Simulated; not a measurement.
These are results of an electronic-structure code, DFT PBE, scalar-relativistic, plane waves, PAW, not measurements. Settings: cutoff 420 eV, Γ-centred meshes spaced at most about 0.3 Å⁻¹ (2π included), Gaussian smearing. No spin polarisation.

All energies are static (0 K, no zero-point motion).

Two forms of SnGe5O6 were relaxed alike.

A.

```xyz
12
Lattice="2.5918 -7.7758 0.0000 2.5918 7.7758 0.0000 0.0000 0.0000 4.6986" Properties=species:S:1:pos:R:3 pbc="T T T"
Sn    0.0000    0.0000    3.4465
Ge    2.5918    2.6211    3.7024
Ge    2.5918   -2.6211    3.7024
Ge    2.5918    0.0000    1.0115
Ge    2.5918   -5.2027    1.0554
Ge    2.5918    5.2027    1.0554
O     3.8643    1.3240    0.0042
O     1.2959    3.8879    0.0526
O     1.3192   -1.3240    0.0042
O     3.8643   -1.3240    0.0042
O     1.3192    1.3240    0.0042
O     1.2959   -3.8879    0.0526
```

B.

```xyz
12
Lattice="3.6696 0.0000 0.0000 0.0000 3.6696 0.0000 0.0000 0.0000 13.9828" Properties=species:S:1:pos:R:3 pbc="T T T"
Sn    0.0000    0.0000   10.4518
Ge    0.0000    0.0000    1.1008
Ge    0.0000    0.0000    5.6669
Ge    1.8348    1.8348    3.6124
Ge    1.8348    1.8348    8.1930
Ge    1.8348    1.8348   13.0407
O     1.8348    0.0000    0.0712
O     1.8348    0.0000    4.6351
O     1.8348    0.0000    9.2179
O     0.0000    1.8348    0.0712
O     0.0000    1.8348    4.6351
O     0.0000    1.8348    9.2179
```

Task: Which placement of the atoms is lower in energy, and by how much?

Result: A is lower, by 6 meV/atom. The two share one framework of sites and differ in which element sits where. A has space group Cmm2 (No. 35), 15.8 Å³/atom and a gap of 1.12 eV on its mesh; B has space group P4mm (No. 99), 15.7 Å³/atom and a gap of 1.10 eV. Counting O atoms around Ge and Sn (those within 1.25 times the shortest such distance or 1.15 times the sum of covalent radii, 1.27 where that leaves under three), A and B both have Sn 4, Ge 4. Both come from invented guesses.

Weakly bound directions are ill-defined at this level, which has no dispersion term (Cmm2, P4mm), and this can change margins and order among such cells. Kohn–Sham gaps at this level usually fall short of measured ones. Cells relaxed within their symmetry can be saddle points.
